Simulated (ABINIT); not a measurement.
# CuO (P-6m2) in ABINIT: reference runs

How does CuO come out in PBE? The cell is run as given and disturbed.

All numbers are computed with ABINIT 10.8.3 (patched build); they aren't measurements. Logs are shortened: lines on timing, memory, paths and dates and some standing lists are left out, and cuts for length are marked. The log counts tension as positive stress, the text compression.

## Step 1: The crystal as given

The structure is hexagonal, space group P-6m2 (No. 187). Conventional cell: a = 2.836 Å, b = 2.836 Å, c = 2.768 Å, α = 90.00°, β = 90.00°, γ = 120.00°. Cu (site symmetry -6m2) has 6 O at 2.14 Å as nearest neighbours. Around O (site symmetry -6m2) lie 6 Cu at 2.14 Å.

Measurements of this composition are mostly on another form, of space group No. 15.

## Step 2: Single point, PBE

Contents of run.abi:

```
# Pseudopotentials
pp_dirpath "./"
pseudos "Cu.GGA_PBE-JTH.xml, O.GGA_PBE-JTH.xml"

# Structure
acell 3*1.0 Angstrom
rprim
     2.8363251100     0.0000000000     0.0000000000
    -1.4181625500     2.4563296000     0.0000000000
     0.0000000000     0.0000000000     2.7681127800
ntypat 2
znucl 29 8
natom 2
typat 1 2
xred
     0.0000000000     0.0000000000     0.0000000000
     0.6666666667     0.3333333333     0.5000000000

# Plane-wave basis
ecut 26.0
pawecutdg 48.0
pawxcdev 0

# k points
kptopt 1
ngkpt 11 11 10
nshiftk 1
shiftk 0.0 0.0 0.0

# Exchange and correlation
ixc 11

# Bands and occupations
nband 17
occopt 3
tsmear 0.05 eV

# SCF cycle
nstep 100
tolvrs 1.0e-9

# Output
iomode 3
prtwf 0
prteig 0
prtebands 0
enunit 2
prtden 1
prtvha 1
prtvclmb 1
prtpot 1
```

Potentials or basis: JTH PAW PBE v2.0.

The run is started by

```
mpirun --bind-to none -np 4 abinit run.abi > log 2>&1
```

run.abo:

```text
.Version 10.8.3 of ABINIT
 Symmetries : space group P-6 m 2 (#187); Bravais hP (primitive hexag.)
================================================================================
 Values of the parameters that define the memory need of the present run
     intxc =       0    ionmov =       0      iscf =      17    lmnmax =      18
     lnmax =       6     mgfft =      27  mpssoang =       3    mqgrid =    3001
     natom =       2  nloc_mem =       2    nspden =       1   nspinor =       1
    nsppol =       1      nsym =      12    n1xccc =       1    ntypat =       2
    occopt =       3   xclevel =       2
       mpw =         838          nfft =       19683          nkpt =          96
Pmy_natom=         1
 PAW method is used; the additional fine FFT grid is defined by:
   mgfftf=        36    nfftf =     46656
================================================================================
================================================================================

--------------------------------------------------------------------------------
------------- Echo of variables that govern the present computation ------------
--------------------------------------------------------------------------------
 -outvars: echo values of preprocessed input variables --------
            acell      1.8897261259E+00  1.8897261259E+00  1.8897261259E+00 Bohr
              amu      6.35460000E+01  1.59994000E+01
             ecut      2.60000000E+01 Hartree
           enunit           2
                       outvar_i_n : Printing only first  50 k-points.
              ixc          11
                       outvar_i_n : Printing only first  50 k-points.
         kptrlatt       11    0    0      0   11    0      0    0   10
          kptrlen      5.23097504E+01
            natom           2
            nband          17
            ngfft          27      27      27
          ngfftdg          36      36      36
             nkpt          96
            nstep         100
             nsym          12
           ntypat           2
                       prtocc : prtvol=0, do not print more k-points.
           occopt           3
        pawecutdg      4.80000000E+01 Hartree
         pawxcdev           0
        prtebands           0
           prteig           0
           prtpot           1
         prtvclmb           1
           prtvha           1
            prtwf           0
            rprim      2.8363251100E+00  0.0000000000E+00  0.0000000000E+00
                      -1.4181625500E+00  2.4563296000E+00  0.0000000000E+00
                       0.0000000000E+00  0.0000000000E+00  2.7681127800E+00
          spgroup         187
           tolvrs      1.00000000E-09
           tsmear      1.83746611E-03 Hartree
            typat      1  2
           useylm           1
                       outvars : Printing only first  50 k-points.
           xangst      0.0000000000E+00  0.0000000000E+00  0.0000000000E+00
[... 147 lines left out ...]
    2     -0.00000000000000     0.00000000000000    -0.00000000000000
 frms,max,avg= 2.2684123E-26 2.9700488E-26   0.000E+00  0.000E+00  0.000E+00 h/b

 cartesian forces (eV/Angstrom) at end:
    1      0.00000000000000    -0.00000000000000    -0.00000000000000
    2     -0.00000000000000     0.00000000000000    -0.00000000000000
 frms,max,avg= 1.1664645E-24 1.5272605E-24   0.000E+00  0.000E+00  0.000E+00 e/A
 length scales=  1.889726125908  1.889726125908  1.889726125908 bohr
              =  1.000000000000  1.000000000000  1.000000000000 angstroms
 Fermi (or HOMO) energy (hartree) =   0.21082   Average Vxc (hartree)=  -0.43580
 Eigenvalues (hartree) for nkpt=  96  k points:
 kpt#   1, nband= 17, wtk=  0.00083, kpt=  0.0000  0.0000  0.0000 (reduced coord)
  -3.90872   -2.34739   -2.33946   -2.33946   -0.49669    0.07946    0.07946    0.09321
   0.11415    0.14751    0.14751    0.20571    0.20571    0.24934    0.76772    0.82180
   0.82180
      occupation numbers for kpt#   1
   2.00000    2.00000    2.00000    2.00000    2.00000    2.00000    2.00000    2.00000
   2.00000    2.00000    2.00000    1.88280    1.88280    0.00000    0.00000    0.00000
   0.00000
 prteigrs : prtvol=0 or 1, do not print more k-points.

 Fermi (or HOMO) energy (eV) =   5.73662   Average Vxc (eV)= -11.85859
 Eigenvalues (   eV  ) for nkpt=  96  k points:
 kpt#   1, nband= 17, wtk=  0.00083, kpt=  0.0000  0.0000  0.0000 (reduced coord)
-106.36175  -63.87579  -63.65984  -63.65984  -13.51554    2.16215    2.16215    2.53634
   3.10624    4.01401    4.01401    5.59779    5.59779    6.78499   20.89080   22.36221
  22.36221
 prteigrs : prtvol=0 or 1, do not print more k-points.

--- !EnergyTerms
iteration_state     : {dtset: 1, }
comment             : Components of total free energy in Hartree
kinetic             :  1.84010729147732E+01
hartree             :  4.93231211073482E+01
xc                  : -5.62558159277168E+00
Ewald energy        : -1.27955195374669E+02
psp_core            :  8.03025552009078E+00
local_psp           : -1.25202233565014E+02
PAW spherical_terms : -3.10216685423826E+01
internal            : -2.14050229532625E+02
'-kT*entropy'       : -8.70690719100232E-04
total_energy        : -2.14051100223344E+02
total_energy_eV     : -5.82462716455461E+03
...

--- !EnergyTermsDC
iteration_state     : {dtset: 1, }
comment             : '"Double-counting" decomposition of free energy'
band_energy         : -2.11452744861666E+01
Ewald energy        : -1.27955195374669E+02
psp_core            :  8.03025552009078E+00
xc_dc               : -4.76634639064401E+01
PAW spherical_terms : -2.53165529443489E+01
internal            : -2.14050231191534E+02
'-kT*entropy'       : -8.70690719100232E-04
total_energy_dc     : -2.14051101882253E+02
total_energy_dc_eV  : -5.82462720969582E+03
...

--- !EnergyTermsWithPAWCore
iteration_state     : {dtset: 1, }
comment             : 'Components of total free energy, including PAW core contributions'
Total energy        : -1.73018639721102E+03
Total energy DC     : -1.73018639886993E+03
Total energy (eV)   : -4.70807703320515E+04
Total energy DC (eV): -4.70807703771927E+04
...

 Cartesian components of stress tensor (hartree/bohr^3)
  sigma(1 1)= -8.78696129E-05  sigma(3 2)=  0.00000000E+00
  sigma(2 2)= -8.78696805E-05  sigma(3 1)=  0.00000000E+00
  sigma(3 3)=  2.56615054E-04  sigma(2 1)= -1.25421158E-10

-Cartesian components of stress tensor (GPa)         [Pressure= -7.9315E-01 GPa]
- sigma(1 1)= -2.58521327E+00  sigma(3 2)=  0.00000000E+00
- sigma(2 2)= -2.58521526E+00  sigma(3 1)=  0.00000000E+00
- sigma(3 3)=  7.54987555E+00  sigma(2 1)= -3.69001788E-06

== END DATASET(S) ==============================================================
================================================================================

 -outvars: echo values of variables after computation  --------
            acell      1.8897261259E+00  1.8897261259E+00  1.8897261259E+00 Bohr
           etotal     -2.1405110188E+02
            fcart      2.5721377263E-26 -2.9700488209E-26 -0.0000000000E+00
                      -2.5721377263E-26  2.9700488209E-26 -0.0000000000E+00
            rprim      2.8363251100E+00  0.0000000000E+00  0.0000000000E+00
                      -1.4181625500E+00  2.4563296000E+00  0.0000000000E+00
                       0.0000000000E+00  0.0000000000E+00  2.7681127800E+00
           strten     -8.7869612897E-05 -8.7869680539E-05  2.5661505408E-04
                       0.0000000000E+00  0.0000000000E+00 -1.2542115844E-10
           xangst      0.0000000000E+00  0.0000000000E+00  0.0000000000E+00
                       1.4181625567E+00  8.1877653333E-01  1.3840563900E+00
             xred      0.0000000000E+00  0.0000000000E+00  0.0000000000E+00
                       6.6666666667E-01  3.3333333333E-01  5.0000000000E-01
 Calculation completed.
```

Wall time 12 s (4 MPI ranks of Arm Neoverse V2, shared host); peak memory 0.4 GiB.

Results:

| Quantity | Value |
| --- | --- |
| Free energy | -5824.6272 eV |
| Pressure | -0.8 GPa |
| Band gap on the k mesh | none (metal or under the smearing width) |
| Valence electrons inside the program's atomic spheres | Cu 17.24; O 4.46 |

Stress tensor (GPa, compression positive):
```
 2.59  0.00  0.00
 0.00  2.59  0.00
 0.00  0.00 -7.55
```

Levels at points of the mesh, in eV from the Fermi level:
```tsv
k point	band 10	band 11	band 12	band 13	band 14	band 15	band 16	band 17
(0.00, 0.00, 0.00)	-1.72	-1.72	-0.14	-0.14	1.05	15.15	16.63	16.63
(0.00, 0.00, 0.50)	-2.20	-1.50	-0.18	-0.18	7.12	7.58	20.95	20.95
```

Caveat: an odd number of electrons without spin polarisation forces a metal; a magnetic or distorted state may lie lower; the run has no spin polarisation; semilocal functionals often make such compounds metallic where correlation or magnetic order opens a gap, which also shifts bond lengths. With open d or f shells a metallic result of PBE can be an artefact of self-interaction; +U or a hybrid may open a gap.

## Step 3: Single point, PBE (atoms moved at random, drawn with an rms of 0.05 Å)

Contents of run.abi:

```
# Pseudopotentials
pp_dirpath "./"
pseudos "Cu.GGA_PBE-JTH.xml, O.GGA_PBE-JTH.xml"

# Structure
acell 5.3598776583 5.3598776558 5.2309750363
rprim
     1.0000000000     0.0000000000     0.0000000000
    -0.4999999985     0.8660254047     0.0000000000
     0.0000000000     0.0000000000     1.0000000000
ntypat 2
znucl 29 8
natom 2
typat 1 2
xred
     0.0118650000     0.0046010000    -0.0191100000
     0.6452750000     0.3278360000     0.5076110000
chkprim 0
chksymtnons 0
tolsym 1.0e-6

# Plane-wave basis
ecut 707.496042 eV
pawecutdg 48.0
pawxcdev 0

# k points
kptopt 1
ngkpt 11 11 10
nshiftk 1
shiftk 0.0 0.0 0.0

# Exchange and correlation
ixc 11

# Bands and occupations
nband 17
occopt 3
tsmear 0.05 eV

# SCF cycle
nstep 100
tolvrs 1.0e-9

# Output
iomode 3
prtwf 0
prteig 0
prtebands 0
enunit 2
prtden 1
prtvha 1
prtvclmb 1
prtpot 1
```

Potentials or basis: JTH PAW PBE v2.0.

The run is started by

```
mpirun --bind-to none -np 4 abinit run.abi > log 2>&1
```

It took 64 s on 4 MPI ranks of Arm Neoverse V2, shared host; peak memory 0.64 GiB.

It converged, with:

```yaml
Free_energy: -5824.6205 eV
Pressure: 0.1 GPa
Largest_force: 0.284 eV/Å
Band_gap_on_the_k_mesh: none (metal or under the smearing width)
Valence_electrons_inside_the_program's_atomic_spheres: Cu 17.24; O 4.47
```

Forces in eV/Å, atoms in the order of the input:
```
Cu   0.048 -0.028  0.279
O   -0.048  0.028 -0.279
```

Stress tensor (GPa, compression positive):
```
 3.68 -0.36 -0.78
-0.36  3.30 -0.29
-0.78 -0.29 -6.64
```

Levels at points of the mesh, in eV from the Fermi level:
| k point | band 10 | band 11 | band 12 | band 13 | band 14 | band 15 | band 16 | band 17 |
| --- | --- | --- | --- | --- | --- | --- | --- | --- |
| (0.00, 0.00, 0.00) | -1.77 | -1.69 | -0.31 | -0.01 | 1.05 | 15.02 | 16.38 | 16.90 |
| (0.00, 0.00, 0.50) | -2.22 | -1.52 | -0.46 | 0.08 | 7.08 | 7.59 | 20.72 | 21.13 |

Caveat: an odd number of electrons without spin polarisation forces a metal; a magnetic or distorted state may lie lower; the run has no spin polarisation; semilocal functionals often make such compounds metallic where correlation or magnetic order opens a gap, which also shifts bond lengths.
